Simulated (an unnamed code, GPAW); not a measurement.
BaF2: PBE in single-zeta orbitals, run from Python

These are simulated results from GPAW 26.7.0, not measurements. The cell was built from a prototype and was relaxed with r2SCAN in plane waves (unnamed code). It may be hypothetical. It is a single sheet, repeated along a and b, with vacuum along c. All runs are without spin polarisation.

In-plane lattice: a = 3.943 Å, b = 3.943 Å, γ = 120.0°; thickness between the outer nuclei 2.55 Å. Ba has 6 F at 2.61 Å; F has 1 F at 2.55 Å and 3 Ba at 2.61 Å.

The basis is minimal: single zeta, one radial function for each shell that the log's basis lists. It describes the filled bands fairly and the empty ones poorly.

run.py reads:

```python
import json
from ase import Atoms
from gpaw import GPAW, PW, FermiDirac

atoms = Atoms(['Ba', 'F', 'F'],
              cell=[[3.94295688, 0.0, 0.0], [-1.97147844, 3.41470083, 0.0], [0.0, 0.0, 30.27982584]],
              scaled_positions=[[0.333333333, 0.666666667, 0.297227601], [0.666666667, 0.333333333, 0.339279501], [0.666666667, 0.333333333, 0.255175702]],
              pbc=True)
calc = GPAW(mode='lcao', basis='sz(dzp)', h=0.2, xc='PBE', kpts={'size': (6, 6, 1), 'gamma': True},
            occupations=FermiDirac(0.02), maxiter=100, legacy_gpaw=True, txt='gpaw.txt')
atoms.calc = calc
res = {'energy': atoms.get_potential_energy(force_consistent=True)}
res['electrons'] = calc.get_number_of_electrons()
res['k'] = calc.get_ibz_k_points().tolist()
res['levels'] = [calc.get_eigenvalues(kpt=i).tolist() for i in range(len(res['k']))]
points = [[0.0, 0.0, 0.0], [0.5, 0.0, 0.0], [0.333333, 0.333333, 0.0], [0.1875, 0.1875, 0.0]]
bands = calc.fixed_density(kpts=points, symmetry='off', txt='bands.txt')
res['points'] = [bands.get_eigenvalues(kpt=i).tolist() for i in range(len(points))]
json.dump(res, open('results.json', 'w'))
print('free energy (eV):', round(res['energy'], 5))
```

Command: `python run.py`.

The log gpaw.txt, trimmed of paths, versions and times, then the last line on the terminal. An iter line gives the energy in eV and the logarithms of the changes of orbitals (plane waves alone) and density (c: converged):

```
___ ___ ___ _ _ _
 |   |   |_  | | | |

 | | | | | . | | | |

 |__ |  _|___|_____|  26.7.0
 |___|_|

Input parameters:
  basis: sz(dzp)
  h: 0.2
  kpts: {gamma: True,
         size: (6, 6, 1)}
  maxiter: 100
  mode: lcao
  occupations: {fixmagmom: False,
                name: fermi-dirac,
                width: 0.02}
  xc: PBE

System changes: positions, numbers, cell, pbc, initial_charges, initial_magmoms

Initialize ...

species:
  Ba:
    name:    Barium
    Z:       56.0
    valence: 10
    core:    46
    charge:  0.0  # [|e|]
    compensation charges:
      type: gauss
      rc: 0.37  # [Å]
      lmax: 2
    cutoffs:
      filter: 2.06  # [Å]
      core: 2.33  # [Å]
    projectors
    | kind |    occ | energy [eV] | rcut [Å] |

    |------|--------|-------------|----------|

    |   5s |  2.000 |     -33.644 |    1.164 |

    |   6s |  2.000 |      -3.229 |    1.164 |

    |   5p |  6.000 |     -18.744 |    1.164 |

    |    p |        |       0.000 |    1.164 |

    |    d |        |       0.000 |    1.164 |

    |    d |        |      27.211 |    1.164 |

    LCAO basis set for Ba:
      Name: sz(dzp)
      Number of radial functions: 5
      Number of spherical harmonics: 13
        l=0, rc=4.8906 Bohr: 5s-sz confined orbital
        l=0, rc=12.3125 Bohr: 6s-sz confined orbital
        l=1, rc=5.8125 Bohr: 5p-sz confined orbital
        l=1, rc=15.7188 Bohr: 6p-sz confined orbital
        l=2, rc=10.7812 Bohr: 5d-sz confined orbital
      Number of RI-basis functions 0

  F:
    name:    Fluorine
    Z:       9.0
    valence: 7
    core:    2
    charge:  0.0  # [|e|]
    compensation charges:
      type: gauss
      rc: 0.20  # [Å]
      lmax: 2
    cutoffs:
      filter: 1.14  # [Å]
      core: 0.74  # [Å]
    projectors
    | kind |    occ | energy [eV] | rcut [Å] |

    |------|--------|-------------|----------|

    |   2s |  2.000 |     -29.898 |    0.635 |

    |   2p |  5.000 |     -11.110 |    0.635 |

    |    s |        |      -2.687 |    0.635 |

    |    p |        |      16.102 |    0.635 |

    |    d |        |       0.000 |    0.635 |

    LCAO basis set for F:
      Name: sz(dzp)
      Number of radial functions: 2
      Number of spherical harmonics: 4
        l=0, rc=3.8594 Bohr: 2s-sz confined orbital
        l=1, rc=4.8750 Bohr: 2p-sz confined orbital
      Number of RI-basis functions 0

Reference energy: -226706.004082  # eV

Spin-paired calculation

Convergence criteria:
 Maximum [total energy] change in last 3 cyles: 0.0005 eV / valence electron
 Maximum integral of absolute [dens]ity change: 0.0001 electrons / valence electron
 Maximum integral of absolute [eigenst]ate change: 4e-08 eV^2 / valence electron
 Maximum number of scf [iter]ations: 100
 (Square brackets indicate name in SCF output, whereas a 'c' in
 the SCF output indicates the quantity has converged.)

Symmetries present (total): 2

  ( 1  0  0)  (-1  0  0)
  ( 0  1  0)  ( 1  1  0)
  ( 0  0  1)  ( 0  0  1)

36 k-points: 6 x 6 x 1 Monkhorst-Pack grid + [1/12,1/12,0.000000]
13 k-points in the irreducible part of the Brillouin zone
       k-points in crystal coordinates                weights
   0:     0.00000000    0.00000000    0.00000000          1/36
   1:     0.00000000    0.16666667    0.00000000          2/36
   2:     0.00000000    0.33333333    0.00000000          2/36
   3:     0.00000000    0.50000000    0.00000000          1/36
   4:     0.16666667    0.00000000    0.00000000          4/36
   5:     0.16666667    0.16666667    0.00000000          4/36
   6:     0.16666667    0.50000000    0.00000000          4/36
   7:     0.33333333   -0.16666667    0.00000000          2/36
   8:     0.33333333    0.00000000    0.00000000          4/36
   9:     0.33333333    0.33333333    0.00000000          2/36
          ...
  12:     0.50000000    0.50000000    0.00000000          2/36

Wave functions: LCAO
  Diagonalizer: Serial LAPACK
  Atomic Correction: dense with blas
  Data-type: complex

Occupation numbers: Fermi-Dirac:
  width: 0.0200  # eV

Eigensolver
   LCAO using direct dense diagonalizer

Densities:
  Coarse grid: 16*16*152 grid
  Fine grid: 32*32*304 grid
  Total Charge: 0.000000

Density mixing:
  Method: separate
  Backend: msr1
  Linear mixing parameter: 0.05
  old densities: 10
  Width of damping distribution: 1.1
  Damping of long wavelength oscillations: 20

Hamiltonian:
  XC and Coulomb potentials evaluated on a 32*32*304 grid
  Using the PBE Exchange-Correlation functional
  Interpolation: tri-quintic (5. degree polynomial)
  Poisson solver: FastPoissonSolver using
    Stencil: 8*3+1=25 point O(h^6) finite-difference Laplacian
    FFT axes: [np.int64(0), np.int64(1), np.int64(2)]
    FST axes: []

XC parameters: PBE with 2 nearest neighbor stencil

Total number of cores used: 1

Number of atoms: 3
Number of atomic orbitals: 21
Number of bands in calculation: 13
Number of valence electrons: 24
Bands to converge: occupied
Positions:
   0 Ba    -0.000000    2.276467    9.000000    ( 0.0000,  0.0000,  0.0000)
   1 F      1.971478    1.138234   10.273324    ( 0.0000,  0.0000,  0.0000)
   2 F      1.971478    1.138234    7.726676    ( 0.0000,  0.0000,  0.0000)

Unit cell:
           periodic     x           y           z      points  spacing
  1. axis:    yes    3.942957    0.000000    0.000000    16     0.2134
  2. axis:    yes   -1.971478    3.414701    0.000000    16     0.2134
  3. axis:    yes    0.000000    0.000000   30.279826   152     0.1992

  Lengths:   3.942957   3.942957  30.279826
  Angles:   90.000000  90.000000 120.000000

Effective grid spacing dv^(1/3) = 0.2188

iter:   1   -15.271556        c
iter:   2   -14.817876        c -1.07
iter:   3   -13.311712        c -1.11
iter:   4   -13.246311        c -1.61
iter:   5   -13.258556        c -1.82
iter:   6   -13.252822        c -2.34
iter:   7   -13.252503c       c -2.94
iter:   8   -13.252443c       c -3.38
iter:   9   -13.252442c       c -4.05c

Converged after 9 iterations.

Energy contributions relative to reference atoms: (reference = -226706.004082)

Kinetic:        +50.345963
Potential:      -43.921076
External:        +0.000000
XC:             -21.299195
Entropy (-ST):   -0.000000
Local:           +1.621866
SIC:             +0.000000
--------------------------
Free energy:    -13.252442
Extrapolated:   -13.252442

Showing only first 2 kpts
 Kpt  Band  Eigenvalues  Occupancy
  0    10     -6.89523    2.00000
  0    11     -5.95532    2.00000
  0    12     -0.18775    0.00000

  1    10     -6.85535    2.00000
  1    11     -5.91973    2.00000
  1    12      0.01570    0.00000

Fermi level: -5.16694

Gap: 5.496 eV
Transition (v -> c):
  (s=0, k=12, n=11, [0.50, 0.50, 0.00]) -> (s=0, k=9, n=12, [0.33, 0.33, 0.00])
Direct/indirect transitions are different
Direct gap: 5.497 eV
Transition at: (s=0, k=9, n=11, [0.33, 0.33, 0.00])

free energy (eV): -13.25244
```

The gap in the log is over the mesh alone; results.json adds the listed points. PBE in single-zeta orbitals gives a gap of 5.50 eV. On the same cell, plane-wave PBE (unnamed code, 12×12×1 k points and the special points) gives a gap of 5.76 eV and r2SCAN a gap of 6.41 eV; on shared hosts these took about 19 and 47 core-seconds on the 3-atom cell. Spin-orbit coupling, left out in all these runs, can cut or reorder the gap by tenths of an eV, up to about 1 eV with Pb or Bi.

Spin-orbit coupling is left out.
